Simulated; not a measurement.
The calculation used DFT PBE, scalar-relativistic, plane waves, PAW. All cells share a 420 eV cutoff and Γ-centred k meshes spaced at most about 0.3 Å⁻¹ (2π included). No spin polarisation.

Each guess is relaxed in cell and atoms at zero pressure, on a coarse mesh first where it starts far from rest and then on a converged one. The steps can't lower the symmetry of the start, but it can rise. Energies are static (0 K, no zero-point motion).

Two unrelaxed guesses for Sn3GeO8:

A.

```xyz
12
Lattice="3.9627 2.2879 3.2355 -3.9627 2.2879 3.2355 0.0000 -4.5757 3.2355" Properties=species:S:1:pos:R:3 pbc="T T T"
Sn    1.9813    1.1439    1.6178
Sn   -1.9813    1.1439    1.6178
Sn    0.0000   -2.2879    1.6178
Ge    0.0000    0.0000    4.8533
O     1.9813   -0.3047    5.9589
O     0.0000    0.0000    1.5366
O    -0.7268    1.8683    5.9589
O    -1.2546   -1.5635    5.9589
O    -1.9813    0.3047    3.7477
O     0.0000    0.0000    8.1700
O     0.7268   -1.8683    3.7477
O     1.2546    1.5635    3.7477
```

B.

```xyz
12
Lattice="3.9627 2.2879 3.2355 -3.9627 2.2879 3.2355 0.0000 -4.5757 3.2355" Properties=species:S:1:pos:R:3 pbc="T T T"
Sn    1.9813   -1.1439    3.2355
Sn    0.0000    2.2879    3.2355
Sn   -1.9813   -1.1439    3.2355
Ge    0.0000    0.0000    0.0000
O     0.0000    0.0000    3.3167
O    -1.9813   -1.9831    5.3655
O     2.7081   -0.7243    5.3655
O    -0.7268    2.7075    5.3655
O     0.0000    0.0000    6.3898
O     1.9813    1.9831    4.3411
O    -2.7081    0.7243    4.3411
O     0.7268   -2.7075    4.3411
```

Problem. Do they relax into the same structure? If not, which is lower?

Solution. Yes. Both fall into one structure. A: R-3 at 14.7 Å³/atom → R-3 at 10.9 Å³/atom; B: R-3 at 14.7 Å³/atom → R-3 at 10.9 Å³/atom. Conventional cell: a = 7.096 Å, c = 8.964 Å. Sn is surrounded by 6 O at 2.06–2.16 Å; around Ge lie 6 O at 1.95 Å; O on a site of symmetry 3 has 3 Sn at 2.06 Å; O on a site of symmetry 1 is surrounded by 1 Ge at 1.95 Å and 2 Sn at 2.13–2.16 Å.

```cif
data_structure
_symmetry_space_group_name_H-M 'R-3:H'
_symmetry_Int_Tables_number 148
_cell_length_a 7.0964
_cell_length_b 7.0964
_cell_length_c 8.9640
_cell_angle_alpha 90.000
_cell_angle_beta 90.000
_cell_angle_gamma 120.000
_cell_volume 390.94
loop_
_atom_site_label
_atom_site_type_symbol
_atom_site_symmetry_multiplicity
_atom_site_Wyckoff_symbol
_atom_site_fract_x
_atom_site_fract_y
_atom_site_fract_z
_atom_site_occupancy
Sn1 Sn 9 e 0.50000 0.50000 0.00000 1
Ge1 Ge 3 a 0.00000 0.00000 0.00000 1
O1 O 6 c 0.33333 0.66667 0.01828 1
O2 O 18 f 0.92610 0.38507 0.22334 1
```

Cells without such a test can be saddle points. Shaken at random and relaxed again, the end of A came back. This end isn't the lowest form computed: that has space group P2 (No. 3) and lies 93 meV/atom below it. Some structure types and database cells were kept out of the candidates from the start, so a known form may be missing.
